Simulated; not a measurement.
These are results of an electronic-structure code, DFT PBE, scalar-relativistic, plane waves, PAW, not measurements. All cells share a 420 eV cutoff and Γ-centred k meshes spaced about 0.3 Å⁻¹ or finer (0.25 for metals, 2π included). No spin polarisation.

All energies are static (0 K, no zero-point motion).

Compare these two cells of Cd4TeO3, each relaxed at this level.

A.

Space group Pmm2 (No. 25). a = 3.305 Å, b = 6.113 Å, c = 7.735 Å, α = 90.00°, β = 90.00°, γ = 90.00°
| atom | site | symmetry | x | y | z |
| --- | --- | --- | --- | --- | --- |
| Cd | 2g | m.. | 0.0000 | 0.2518 | 0.1136 |
| Cd | 2h | m.. | 0.5000 | 0.2501 | 0.4807 |
| Te | 1c | mm2 | 0.5000 | 0.0000 | 0.8269 |
| O | 1a | mm2 | 0.0000 | 0.0000 | 0.3385 |
| O | 1b | mm2 | 0.0000 | 0.5000 | 0.5014 |
| O | 1d | mm2 | 0.5000 | 0.5000 | 0.1446 |

B.

Space group P-43m (No. 215). a = 5.483 Å, b = 5.483 Å, c = 5.483 Å, α = 90.00°, β = 90.00°, γ = 90.00°
```csv
atom,site,symmetry,x,y,z
Cd,4e,.3m,0.7146,0.7146,0.2854
Te,1a,-43m,0.0000,0.0000,0.0000
O,3c,-42.m,0.5000,0.0000,0.5000
```

**Question.** Which form is favoured at zero pressure, and by what margin per atom?

**Answer.** B is lower, by 89 meV/atom. A has space group Pmm2 (No. 25), 19.5 Å³/atom and no gap on its mesh; B has space group P-43m (No. 215), 20.6 Å³/atom and no gap. Counting O or Te atoms around Cd (for each partner element, those within 1.25 times its shortest distance or 1.15 times the sum of covalent radii, where it is the nearest in units of that sum or under 1.3; a plus sign parts groups by distance over the sum of covalent radii), A has Cd 5 and B has Cd 1+3. The lower one is the more open, so pressure narrows the difference. Both come from trial cells of a structure search, whose lowest cell (I-42m, 20.2 Å³/atom) lies 52 meV/atom below the lower of the two.

Spin–orbit coupling, which can matter for Te, is left out. The zero gap of P-43m may come from the functional, which often closes small gaps. With atoms moved at random, B came back. A had no clear such test and can be a saddle point. Some types were kept out of the candidates beforehand, so the set may lack a known form.

Time and hardware: 3 of the runs behind this (PBE cell relaxation; inputs of 8 atoms) took 43 s to 5.1 min of wall time each, on one thread of Intel Xeon 6975P-C (Granite Rapids). Launch command: `dft run input.yaml --threads 1 --pin off --max-ram 2560MiB --backend cpu --events-out ev --progress --plain --runs-dir out`. The hosts were shared, and the program was a development build.
